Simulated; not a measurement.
**A plane-wave run on GaFe$_{3}$**

The input, for the program (plane waves, PAW):

```yaml
crystal:
  lattice:
    - [3.711569, 0.0, 0.0]
    - [-0.159374, -5.205549, 0.0]
    - [0.0, 0.0, 18.920943]
  atoms:
    - { symbol: Ga, position: [0.996554, 0.652775, 0.10616] }
    - { symbol: Ga, position: [0.943793, 0.176092, 0.24844] }
    - { symbol: Ga, position: [0.989324, 0.70727, 0.398495] }
    - { symbol: Fe, position: [0.503058, 0.866041, 0.034056] }
    - { symbol: Fe, position: [0.465091, 0.370559, 0.174042] }
    - { symbol: Fe, position: [0.431228, 0.938895, 0.308007] }
    - { symbol: Fe, position: [0.525685, 0.36427, 0.034486] }
    - { symbol: Fe, position: [0.510603, 0.944629, 0.176359] }
    - { symbol: Fe, position: [0.461718, 0.428727, 0.313857] }
    - { symbol: Fe, position: [0.951433, 0.170152, 0.109258] }
    - { symbol: Fe, position: [0.99756, 0.662816, 0.252581] }
    - { symbol: Fe, position: [0.965526, 0.198058, 0.389753] }
kpoints:
  mp_grid: { grid: [5, 4, 1], shift: [0.0, 0.5, 0.0] }
magnetization:
  spin_polarized: false
scf:
  occupations: { method: fermi_dirac }
  lower_state_search: "off"
  max_iter: 200
hamiltonian:
  pseudopotentials: { kind: paw }
  xc: pbe
basis:
  ecutwfc: 420
  fft_grid_basis: typed
output:
  forces: true
  stress: true
  eigenvalues: true
  populations: true
  elf: true
  write_potential: true
  volumetric_format: npy
  dos:
    e_range: [-12, 8]
    de: 0.05
    projected: { site_lists: { Fe: [Fe], Ga: [Ga] } }
    method: { smearing: { sigma: 0.1, scheme: gaussian } }
checkpoint:
  read: saved_state
```

The saved state is an earlier solution for the same cell, perhaps on another mesh. 

Parts of the output:

```
Pseudopotentials: kind: paw
Pseudopotential: Ga, paw, valence charge 13, recommended cutoff 420 eV (normal), Ga.paw
Pseudopotential: Fe, paw, valence charge 16, recommended cutoff 420 eV (normal), Fe.paw
Functional definition: PBE
  exchange = pbe_x(kappa = kappa, mu = beta*pi^2/3)
  correlation = pbe_c(beta = beta)
Crystal: 12 atoms, lattice volume = 365.567 Å³
Basis set: ecut = 420 eV, 7127 PW (Γ), exchange–correlation on 50×72×256 points (8 copies of the dense FFT grid, shifted against one another)
Bands: 110, of which v1, the nominal top of the filled ones, is band 92 counted from 1 (91 counted from 0)
Symmetry: 1 space group operations
Space group: P1 (ITA 1), of the structure as read, at distance tolerance 7.2e-5 Å
k-points: 10 of 20 (time reversal used)
Initial density: read from a saved state, or passed on in memory by an earlier SCF of this step, an earlier step, the calling program or the single point that the run made first
Functional: x = pbe(κ = 0.804, μ = 0.2195), c = pbe(β = 0.0667)
SCF iter   1: F=—  Δρ=2.29e-2  dr2=8.06e0
SCF iter   2: F=—  Δρ=4.73e-3  dr2=8.14e-2  defer=1
SCF iter   3: F=—  Δρ=1.48e-3  dr2=7.19e-3  defer=1
SCF iter   4: F=—  Δρ=7.57e-4  dr2=1.75e-3  defer=1
SCF iter   5: F=—  Δρ=4.03e-4  dr2=1.18e-3  defer=1
SCF iter   6: F=—  Δρ=1.84e-4  dr2=2.57e-4  defer=1
SCF iter   7: F=—  Δρ=6.86e-5  dr2=2.41e-5  defer=1
SCF iter   8: F=—  Δρ=2.73e-5  dr2=4.22e-6  defer=1
SCF iter   9: F=—  Δρ=1.75e-5  dr2=2.27e-6  defer=1
SCF iter  10: F=—  Δρ=8.60e-6  dr2=6.24e-7  defer=1
SCF iter  11: F=—  Δρ=4.30e-6  dr2=1.02e-7
SCF iter  12: F=-51662.9704 eV  Δρ=1.33e-6  dr2=2.09e-8
Free energy (F): -51662.9704 eV
Harris-Foulkes:  -51662.9704 eV  (|F-HF|=1.96e-8)
Internal energy: -51661.8623 eV  (E = F + TS)
E sigma→0 (E₀):  -51662.4164 eV
Entropy (-TS):   -1.1081 eV (-92.340 meV/atom)
Fermi energy:    4.2057 eV
--- Per-component energies (eV) ---
  E_band       = -4228.7614
  E_kinetic    = 3491.1048
  E_local      = -190784.8127  (includes V_loc(G=0)·N_el)
  E_nonlocal   = 3245.3857
  E_hartree    = 92633.9271
  E_xc         = -1253.1707
  E_vxc        = -1519.6004  (∫ρ·V_xc dr)
  E_paw        = -18262.6904  (= ΣΔE_a)
  E_vpaw       = -3928.6866  (= ΣTr[D̂ρ^β])
  E_aug_tail   = 0.0073  (compensation charges beyond the density's cutoff)
  E_ewald      = 59268.3866
  E_smearing   = -1.1081  (= −TS)
--- Forces (eV/Å), atoms counted from 1 ---
  atom   1  Ga    -0.0029    -0.2867     0.0485
  atom   2  Ga     0.7659    -0.0768     0.5206
  atom   3  Ga    -0.1768     0.2749    -0.9466
  atom   4  Fe     0.1561    -0.5176     1.7841
  atom   5  Fe    -0.2455    -0.7744    -0.3015
  atom   6  Fe     0.2859     0.4246     0.4545
  atom   7  Fe    -0.1371     0.2605     2.0254
  atom   8  Fe    -0.9062     1.0291    -0.5573
  atom   9  Fe    -0.0449    -0.1074     0.2008
  atom  10  Fe     0.2596     0.3329    -0.9702
  atom  11  Fe    -0.1131    -0.3878    -0.1250
  atom  12  Fe     0.1590    -0.1712    -2.1332
--- Stress (GPa, compression-positive) ---
       -9.0517      -0.5753       0.4418
       -0.5753     -10.0885       0.5543
        0.4418       0.5543      -8.5316
  P = ⅓ Tr σ = -9.2239 GPa (-92.239 kbar)
--- Löwdin populations: 12 sites ---
  site symbol       q [e]
     0     Ga     13.8521
     1     Ga     13.7976
     2     Ga     13.5171
     3     Fe     15.6668
     4     Fe     15.5791
     5     Fe     15.6037
     6     Fe     15.6887
     7     Fe     15.5930
     8     Fe     15.5930
     9     Fe     15.6378
    10     Fe     15.6027
    11     Fe     15.5800
  spilling = 0.0070 (of n_electrons = 183.0000)
```

Origin: a slab in vacuum, so it need not be a known compound. Caveats: the exchange-correlation potential is rough where the density is thin; no spin polarisation, so a magnetic state may lie lower; the k mesh is coarse if the cell is a metal; atoms or cell far from equilibrium; stress is the mean over slab and vacuum.

Run time: the run behind this (12 atoms in its input) took 90 s (wall time) on 2 threads (processor not recorded). The program was a development build.
